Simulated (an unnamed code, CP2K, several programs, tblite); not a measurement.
Energy against volume for BaFBr built on the PbFCl prototype, at fixed shape and fractional coordinates, computed by several methods (PBE and r2SCAN, where shown, with plane waves in the unnamed code); the cell shown is that of r2SCAN. With free coordinates or axes held, a curve is too stiff, and on another method's shape its minimum isn't the method's own volume. The symmetry is P4/nmm (No. 129, tetragonal); a = 4.523 Å, c = 7.479 Å in the conventional setting, 25.50 Å³ an atom. F has 4 Ba at 2.67 Å and 4 Br at 3.46 Å; Ba has 4 F at 2.67 Å and 5 Br at 3.41–3.44 Å; Br has 5 Ba at 3.41–3.44 Å and 4 F at 3.46 Å. No spin polarisation. The prototype was imposed, so other structures may be more stable. Energies count from each curve's lowest point; fits are third-order Birch-Murnaghan.

```cif
data_structure
_symmetry_space_group_name_H-M 'P 1'
_symmetry_Int_Tables_number 1
_cell_length_a 4.5230
_cell_length_b 4.5230
_cell_length_c 7.4791
_cell_angle_alpha 90.000
_cell_angle_beta 90.000
_cell_angle_gamma 90.000
_cell_volume 153.00
loop_
_atom_site_label
_atom_site_type_symbol
_atom_site_fract_x
_atom_site_fract_y
_atom_site_fract_z
_atom_site_occupancy
F1 F 0.50000 0.50000 0.00000 1
F2 F 0.00000 0.00000 0.00000 1
Ba1 Ba 0.50000 0.00000 0.80971 1
Ba2 Ba 0.00000 0.50000 0.19029 1
Br1 Br 0.50000 0.00000 0.34930 1
Br2 Br 0.00000 0.50000 0.65070 1
```

light PBE (260 eV, its own mesh), on the shape of the cell shown:
```csv
V (Å³/atom),E (meV/atom)
23.460,49.61
24.480,0.00
25.500,20.50
26.520,22.82
27.540,2.36
28.560,15.66
```
The points scatter about a smooth fit, as a low cutoff and a light mesh can make them, so no fit is quoted.

PBE/DZVP (CP2K), on the shape of the cell shown:

| V (Å³/atom) | E (meV/atom) |
| --- | --- |
| 22.440 | 121.34 |
| 23.970 | 43.90 |
| 25.500 | 6.83 |
| 27.030 | 0.00 |
| 28.560 | 12.72 |

V₀ = 26.74 Å³ an atom and B₀ = 40 GPa.

Question: PBE, on the shape of its own relaxed cell, gives
```
V (Å³/atom)  E (meV/atom)
     24.535         13.48
     25.318          3.25
     26.101          0.00
     26.884          2.66
     27.667         10.26
```
What equilibrium volume and bulk modulus follow?

Answer: V₀ = 26.12 Å³ an atom and B₀ = 40 GPa.

PBE/SZV (CP2K), on the shape of the cell shown:

| V (Å³/atom) | E (meV/atom) |
| --- | --- |
| 22.440 | 366.59 |
| 23.970 | 202.56 |
| 25.500 | 96.10 |
| 27.030 | 33.26 |
| 28.560 | 0.00 |

The lowest point is an end point, so the minimum isn't bracketed.

GFN2-xTB (tblite), on the shape of the cell shown, as a cluster of 48 atoms at the zone centre:
```
V (Å³/atom)  E (meV/atom)
     22.440          0.00
     23.970         39.52
     25.500         82.40
     27.030        127.39
     28.560        173.65
```
The lowest point is an end point, so the minimum isn't bracketed.

Wall times, where recorded: PBE single point in the unnamed code (11 runs, 6 atoms), 0.54 to 4.5 s each on 2 threads. They ran on Arm Neoverse V2. Each time covers all that its run computed. The hosts were shared, so the times are rough. The unnamed code was a development build.
